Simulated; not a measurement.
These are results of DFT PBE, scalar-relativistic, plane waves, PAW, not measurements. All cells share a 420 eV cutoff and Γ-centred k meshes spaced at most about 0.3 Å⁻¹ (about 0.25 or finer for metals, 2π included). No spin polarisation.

Each guess is relaxed in cell and atoms at zero pressure, on a coarse mesh first where it starts far from rest and then on a converged one. The steps can't lower the symmetry of the start, but it can rise. Energies are static (0 K, no zero-point motion).

Two unrelaxed guesses for Hf₃Br:

A.

```xyz
4
Lattice="3.5792 0.0000 0.0000 0.0000 3.5792 0.0000 0.0000 0.0000 9.3587" Properties=species:S:1:pos:R:3 pbc="T T T"
Hf    1.7896    1.7896    7.1329
Hf    0.0000    0.0000    4.6793
Hf    1.7896    1.7896    2.2258
Br    0.0000    0.0000    0.0000
```

B.

```xyz
4
Lattice="1.8763 -2.5106 0.0000 1.8763 2.5106 0.0000 0.0000 0.0000 10.2071" Properties=species:S:1:pos:R:3 pbc="T T T"
Hf    1.8763    0.0000    7.5871
Hf    0.0000    0.0000    5.1036
Hf    1.8763    0.0000    2.6200
Br    0.0000    0.0000    0.0000
```

Question: Which guess leads to the lower structure, and by how much?

Answer: Both fall into one structure. A: P4/mmm at 30.0 Å³/atom → P4/mmm at 22.7 Å³/atom; B: Cmmm at 24.0 Å³/atom → P4/mmm at 22.7 Å³/atom. Conventional cell: a = 3.218 Å, c = 8.761 Å. Around Hf on a site of symmetry 4mm lie 8 Hf at 3.11–3.22 Å and 4 Br at 3.20 Å; around Hf on a site of symmetry 4/mmm lie 12 Hf at 3.11–3.22 Å; Br is surrounded by 8 Hf at 3.20 Å and 4 Br at 3.22 Å.

```cif
data_structure
_symmetry_space_group_name_H-M 'P 1'
_symmetry_Int_Tables_number 1
_cell_length_a 3.2176
_cell_length_b 3.2176
_cell_length_c 8.7608
_cell_angle_alpha 90.000
_cell_angle_beta 90.000
_cell_angle_gamma 90.000
_cell_volume 90.70
loop_
_atom_site_label
_atom_site_type_symbol
_atom_site_fract_x
_atom_site_fract_y
_atom_site_fract_z
_atom_site_occupancy
Hf1 Hf 0.50000 0.50000 0.74265 1
Hf2 Hf 0.00000 0.00000 0.50000 1
Hf3 Hf 0.50000 0.50000 0.25735 1
Br1 Br 0.00000 0.00000 0.00000 1
```

Ends held by symmetry can be saddle points. This end isn't the lowest form computed: that has space group P-6m2 (No. 187) and lies 113 meV/atom below it. Spin–orbit coupling, which can matter for Hf, is left out. An odd number of electrons in the primitive cell allows no gap without spin; a larger cell or a magnetic state could open one. The cell is a metal run without spin; a magnetic state may lie lower. Some types were kept out of the candidates beforehand, so the set may lack a known form.
